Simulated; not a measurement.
# CsS: the cost of one run

Computed with an electronic-structure code (DFT PBE, scalar-relativistic, plane waves, PAW, unless a step's input says otherwise).

1 further run of the same task is left out (set aside as unsound or not needed).

**1. The structure to begin with**

The structure is orthorhombic, space group Immm (No. 71). Conventional cell: a = 5.232 Å, b = 6.992 Å, c = 9.615 Å, α = 90.00°, β = 90.00°, γ = 90.00°. Cs (site symmetry mm2) is surrounded by 6 S at 3.52 to 3.65 Å. S (site symmetry m2m) is surrounded by 1 S at 2.10 Å.

Structure file:

```xyz
4
Lattice="-2.6160 3.4960 4.8075 2.6160 -3.4960 4.8075 2.6160 3.4960 -4.8075" Properties=species:S:1:pos:R:3 pbc="T T T"
Cs    0.0000    3.4960    2.7047
Cs    2.6160    0.0000    2.1028
S     0.0000    5.9397    0.0000
S     0.0000    1.0523    0.0000
```

The structure comes from the Crystallography Open Database.

**2. A change within the space group**

What differs from the listed cell: strain xx, yy, zz, yz, xz, xy = +2.1, +1.3, +3.2, +0.0, +0.0, +0.0 %; atoms moved by 0.10 Å root mean square, at most 0.12 Å.

File input.yaml:

```yaml
crystal:
  lattice:
    - [-2.67122376, 3.54172768, 4.961772675]
    - [2.67122376, -3.54172768, 4.961772675]
    - [2.67122376, 3.54172768, -4.961772675]
  atoms:
    - { symbol: Cs, position: [0.7937498216, 0.2937498216, 0.5] }
    - { symbol: Cs, position: [0.2062501784, 0.7062501784, 0.5] }
    - { symbol: S, position: [0.8387299655, 0.0, 0.8387299655] }
    - { symbol: S, position: [0.1612700345, 0.0, 0.1612700345] }
basis:
  ecutwfc: 420
kpoints:
  mp_grid: { grid: [6, 6, 6] }
hamiltonian:
  xc: pbe
scf:
  occupations: { method: gaussian, width: 0.02 }
output:
  forces: true
  stress: true
  eigenvalues: true
```

On the command line:

```sh
dft run input.yaml --threads 1 --pin off --max-ram 1331MiB --backend cpu --events-out ev --progress --plain --runs-dir out
```

What time and memory should one allow on 1 thread of an x86-64 CPU, shared host?

About 4.1 s, with a peak of 0.54 GiB.
